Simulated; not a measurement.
## Relaxing bromine (Br2 molecule)

Computed with DFT, RPBE, plane waves (420 eV) with PAW, scalar-relativistic. The PAW files were generated under PBE, with cores re-solved for the functional.

k-point mesh 1×1×1, Fermi-Dirac smearing 0.01 eV, no spin polarisation. The box is fixed.

Starting structure:

```yaml
crystal:
  lattice:
    - [12.0, 0.0, 0.0]
    - [0.0, 12.3, 0.0]
    - [0.0, 0.0, 12.6]
  atoms:
    - { symbol: Br, position: [0.5, 0.5, 0.4087301587] }
    - { symbol: Br, position: [0.5, 0.5, 0.5912698413] }
hamiltonian:
  xc: rpbe
  pseudopotentials:
    kind: paw
    paw:
      Br: "pseudopotentials/Br.paw"
basis:
  ecutwfc: 420
  fft_grid_basis: typed
kpoints:
  mp_grid: { grid: [1, 1, 1], shift: [0, 0, 0] }
magnetization:
  spin_polarized: false
scf:
  occupations: { method: fermi_dirac, width: 0.01 }
relax:
  max_steps: 60
  f_tol: 0.01
output:
  write_density: true
  write_potential: true
  elf: true
  volumetric_format: npy
```

**Question.** What is the relaxed bond length?

**Answer.** 2.317 Å (start 2.300 Å).

The RPBE relaxation behind this (2 atoms in its input) needed 4.4 s of wall time on 2 threads of AMD EPYC 9R45 (Zen 5). The host was shared, so the time is rough. The program was a development build.
